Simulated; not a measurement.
Rocksalt LaP, relaxed with r2SCAN: space group Fm-3m (No. 225), cubic; a = 6.075 Å in the conventional setting, 28.02 Å³ an atom. Around La lie 6 P at 3.04 Å; around P lie 6 La at 3.04 Å. The cell was then strained (x, y and z are the cube axes), with the atoms relaxed again; stress is positive in compression. No spin polarisation and no zero-point or thermal motion.

- Uniaxial +0.86 % along x, other directions held: r2SCAN's stress changes by -1.36 GPa along the strain and -0.26 GPa across it.
- Isotropic -1.87 % on every length: the pressure changes by +4.76 GPa.
- Epitaxial strain of -1.54 % in the (001) plane: the free normal strain is +0.55 % and the in-plane stress changes by +3.15 GPa.

**Question.** Estimate C₁₁, C₁₂ and the bulk modulus from the uniaxial step.

**Answer.** With compression positive, C₁₁ ≈ −Δσ∥/ε = (+1.36)/(+0.0086) = 158 GPa and C₁₂ ≈ (+0.26)/(+0.0086) = 30 GPa; B = (C₁₁ + 2C₁₂)/3 = 73 GPa. A one-sided step carries third-order terms: it reads low by some per cent.

**Question.** What bulk modulus does the isotropic step give?

**Answer.** Δ ln V = 3 ln(0.9813) = -0.0566, so B ≈ −ΔP/Δ ln V = 84 GPa, against 73 GPa from C₁₁ and C₁₂; one-sided steps of finite size carry third-order terms.

**Question.** What do the film's normal strain and stress say about the elastic constants?

**Answer.** ε⊥/ε∥ = (+0.0055)/(-0.0154) = -0.36, which linear elasticity sets to −2C₁₂/C₁₁ = -0.38 from the uniaxial step. The biaxial modulus is M = −Δσ/ε∥ = 205 GPa (C₁₁ + C₁₂ − 2C₁₂²/C₁₁ = 177 GPa).

**Question.** How much elastic energy does the film store, with 28.02 Å³ an atom?

**Answer.** u = M ε∥² = −Δσ ε∥ = -3.15 × (-0.0154) = 0.0485 GPa, and 1 GPa Å³ is 6.2415 meV: 8.48 meV an atom.

Run times: 7 timed runs behind this (inputs of 2 atoms) took 0.91 to 3.6 s of wall time each (median 2 s), on 4 threads of various Arm Neoverse and Intel Xeon processors (where recorded). Among them: r2SCAN single point (4 runs), 1.7 to 2.3 s each; r2SCAN relaxation, 3.6 s. Launch command of the longest: `dft run input.yaml --threads 4 --pin off --max-ram 7372MiB --backend cpu --events-out ev --progress --plain --runs-dir out`. Each time covers all that its run computed. Some hosts were shared, so the times are rough. The program was a development build.
